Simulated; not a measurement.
**GdBi across functionals**

```yaml
crystal:
  lattice:
    - [0.00000, 3.20359, 3.20359]
    - [3.20359, 0.00000, 3.20359]
    - [3.20359, 3.20359, 0.00000]
  atoms:
    - { symbol: Gd, position: [0.00000, 0.00000, 0.00000] }
    - { symbol: Bi, position: [0.50000, 0.50000, 0.50000] }
```

Atoms are numbered in the order listed.

The conventional cell has a = 6.407 Å, b = 6.407 Å, c = 6.407 Å, α = 90.00°, β = 90.00°, γ = 90.00°. Around Gd (atom 1) lie 6 Bi at 3.20 Å. Bi (atom 2) is surrounded by 6 Gd at 3.20 Å.

The cell was built from the rocksalt type and relaxed in the same program, and has space group Fm-3m; it needn't be a known or the stable phase.

Semilocal functionals without a Hubbard term describe localised f shells poorly; where the shell is localised, the real material differs.

The magnetic state is the one reached from the start moments; no search over orders was made, so it needn't be the ground state.

Spin–orbit coupling is left out, though it moves levels of the heavy atoms by tenths of an eV or more.

One fixed cell is solved with several functionals by full-potential LAPW, scalar-relativistically. A positive pressure means that the functional wants a larger cell.

Settings: a Γ-centred 11×11×11 k mesh, Fermi–Dirac smearing of 0.05 eV, basis error target 0.25 meV/atom, spin-polarised from start moments Gd1 7 μB.

Problem. One of the runs gave P (GPa) = -0.67, spin moment on Gd1 (μB) = 7.08, lowest spin-up level at Γ above −25 eV, from the valence-band top or, without a gap, the Fermi level (eV) = -24.26. Which setting was it?
A. PBE
B. r²SCAN
C. LDA
D. PBEsol

Solution. B. The full set:
```
setting  P (GPa)  spin moment on Gd1 (μB)  lowest spin-up level at Γ above −25 eV, from the valence-band top or, without a gap, the Fermi level (eV)
    PBE     0.00                     6.98                                                                                                     -22.81
    LDA    -4.14                     6.95                                                                                                     -22.61
 PBEsol    -2.56                     6.97                                                                                                     -22.74
 r²SCAN    -0.67                     7.08                                                                                                     -24.26
```

Time and hardware: 4 timed runs behind this (inputs of 2 atoms) needed 52 s to 1.8 min of wall time each, on one thread of Intel Xeon Platinum 8488C (Sapphire Rapids), where recorded. Launch command: `dft run input.yaml --threads 1 --pin off --max-ram 3072MiB --backend cpu --events-out ev --progress --plain --runs-dir out`. Some hosts were shared with other jobs. The program was a development build.
